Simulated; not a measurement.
## Squeezing TiSi (CsCl type)

```yaml
crystal:
  lattice:
    - [3.11423, 0.00000, 0.00000]
    - [0.00000, 3.11423, 0.00000]
    - [0.00000, 0.00000, 3.11423]
  atoms:
    - { symbol: Ti, position: [0.00000, 0.00000, 0.00000] }
    - { symbol: Si, position: [0.50000, 0.50000, 0.50000] }
```

The cell comes from a relaxation on PAW files under the same functional, begun from a prototype that needn't be the stable phase.

Its volume is scaled at fixed shape and fractional positions.

Computed with an electronic-structure code; functional PBE, scalar-relativistic. Settings: a Γ-centred 14×14×14 k mesh, Fermi–Dirac smearing of 0.05 eV, no spin polarisation. Methods: LAPW: all electrons, basis error target 1 meV/atom; PAW: frozen-core files, cutoff 420 eV; crystal datasets: all electrons, by PAW datasets that the program makes for each cell; norm-conserving: pseudopotentials, cutoff 1155 eV.

Energies are extrapolated to zero smearing and count from the unscaled cell; pressure is positive in compression; gaps take the mesh and a band path. No temperature or zero-point motion is included.

The structure type is held throughout; the real material can change phase at far lower pressure.

```json
{"V/V0": "1.00", "V (Å³/atom)": "15.10", "P LAPW (GPa)": "-0.01", "ΔE LAPW (eV/atom)": "0.000", "P PAW − LAPW (GPa)": "0.02", "ΔE PAW − LAPW (meV/atom)": "0.0"}
{"V/V0": "0.90", "V (Å³/atom)": "13.59", "P LAPW (GPa)": "16.20", "ΔE LAPW (eV/atom)": "0.069", "P PAW − LAPW (GPa)": "0.02", "ΔE PAW − LAPW (meV/atom)": "0.2"}
{"V/V0": "0.80", "V (Å³/atom)": "12.08", "P LAPW (GPa)": "?", "ΔE LAPW (eV/atom)": "?", "P PAW − LAPW (GPa)": "?", "ΔE PAW − LAPW (meV/atom)": "?"}
{"V/V0": "0.70", "V (Å³/atom)": "10.57", "P LAPW (GPa)": "88.9", "ΔE LAPW (eV/atom)": "0.935", "P PAW − LAPW (GPa)": "-0.01", "ΔE PAW − LAPW (meV/atom)": "0.5"}
{"V/V0": "0.60", "V (Å³/atom)": "9.06", "P LAPW (GPa)": "170.7", "ΔE LAPW (eV/atom)": "2.116", "P PAW − LAPW (GPa)": "-0.02", "ΔE PAW − LAPW (meV/atom)": "0.4"}
{"V/V0": "0.50", "V (Å³/atom)": "7.55", "P LAPW (GPa)": "326.6", "ΔE LAPW (eV/atom)": "4.377", "P PAW − LAPW (GPa)": "-0.14", "ΔE PAW − LAPW (meV/atom)": "-0.1"}
{"V/V0": "0.40", "V (Å³/atom)": "6.04", "P LAPW (GPa)": "642.9", "ΔE LAPW (eV/atom)": "8.765", "P PAW − LAPW (GPa)": "-1.25", "ΔE PAW − LAPW (meV/atom)": "-5.0"}
```

Q: Fit the Vinet equation to the LAPW pressures shown (residuals weighted by 1/(|P| + 0.03·Pmax)), and predict the pressure of the withheld row.

A: The fit gives V0 = 15.11 Å³/atom, B0 = 120 GPa and B0′ = 4.29. At 12.08 Å³/atom, x = (V/V0)^(1/3) = 0.9281, and P = 3·B0·(1 − x)/x²·exp[1.5·(B0′ − 1)·(1 − x)] = 42.8 GPa. The run itself gave 42.9 GPa (-0.3 % off) and ΔE = 0.335 eV/atom.

Q: From the table, what is the rise of the enthalpy H = E + pV up to the last row, and how stiff is the crystal between the last two rows?

A: ΔH = 8.765 eV + (642.9 GPa × 6.04 Å³ + 0.01 GPa × 15.10 Å³) × 0.006242 eV/(GPa·Å³) = 33.00 eV/atom, of which pV makes 73 %. The mean bulk modulus there is −ΔP/Δln V = 1420 GPa.

Q: At the smallest volume, how far do crystal datasets and norm-conserving lie from LAPW in pressure?

A: crystal datasets: +0.01 GPa; norm-conserving: -0.40 GPa, on a LAPW pressure of 642.9 GPa.

Q: How do the Löwdin populations by LAPW change from the unscaled cell to the last row?

A: Ti 3s 1.96 → 1.82, Ti 4s 0.53 → 0.41, Ti 3p 5.99 → 5.86, Ti 3d 3.10 → 4.60, Si 2s 1.99 → 1.94, Si 3s 1.38 → 0.82, Si 3p 2.95 → 2.37 electrons an atom. These are projections on the shells that the free atoms fill; 0.11 e a cell lies outside them at the start and 0.20 e at the end.

Run times: 16 timed runs behind this (inputs of 2 atoms) needed 1.9 to 19 s of wall time each (median 6.1 s), on one thread of Arm Neoverse V2. Launch command: `dft run input.yaml --threads 1 --pin off --max-ram 2048MiB --backend cpu --events-out ev --progress --plain --runs-dir out`. The hosts were shared, so the times are rough. The program was a development build.
